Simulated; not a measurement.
BaCrF6: reading a single point

```
Ba F Cr
1.0
     3.79714    2.04546    2.53812
    -3.72814    2.24890    2.25095
     0.21069   -4.18171    2.29437
Ba F Cr
1 6 1
Cartesian
  0.0178 0.0406 3.5116
  -2.3470 1.4034 3.3380
  0.0844 -2.6838 3.2335
  2.5626 1.4236 3.5847
  2.6250 -1.2915 3.8560
  -2.2126 -1.3763 3.5231
  0.0775 2.7321 3.7514
  -3.3434 -1.9511 4.5244
```

The numbers come from plane-wave PAW DFT: LDA, spin-orbit coupling, 420 eV, 4×4×4 (shifted by 0.5, 0, 0.5 steps) k points, fermi-dirac occupations (width 0.1 eV). Nothing was relaxed.

Magnetic state (reached from a saved solution, and it need not be the lowest): Cr8 along (-0.59, -0.36, 0.72).

(1) How large are the moments?

(2) What does the stress say?

(3) Where is the largest force?

(4) Is there a gap?

(5) How is the charge shared?

(6) What is the formation energy?

Origin: a strained cell with displaced atoms, so it need not be a known compound. Caveats: the Fermi level lies in a narrow band between gaps, which spin or distortion may split; semilocal functionals often miss the gap of such magnets; the k mesh is coarse if the cell is a metal; atoms or cell far from equilibrium; the SCF threshold is loose for a stress.

Answers

(1) Cr8 1.82 μB of spin moment in Bader basins; net size 2.00 μB a cell.

(2) The pressure is -3.1 GPa (compression positive), so with the atoms held at these fractions the cell would first shrink; the forces are large, so a full relaxation may end otherwise. The principal stresses -13.0, -4.0, 7.9 GPa differ, so its shape would change too.

(3) The largest is on Cr8: 7.54 eV/Å, components (-6.71, -1.84, 2.92). It makes 162° with the line to a nearest neighbour, F6 at 1.62 Å, pointing away from it.

(4) It is a metal, with about 5 states/eV a cell as the mean within 0.25 eV of the Fermi level, mostly Cr d (67 %) and F p (29 %).

(5) Bader charges in e: Ba +1.75, Cr +2.14, F -0.69 to -0.56. In the mean Cr gives up most and F takes most.

(6) -3.13 eV an atom against the elements' usual phases (free molecules for gases, crystals otherwise, with no correction for O₂ or N₂), so it is bound against them; other compounds may still compete. Relaxing would lower it.

Cost: the run behind this (8 atoms in its input) took 46 s (wall time) on 4 threads (processor not recorded). The program was a development build.
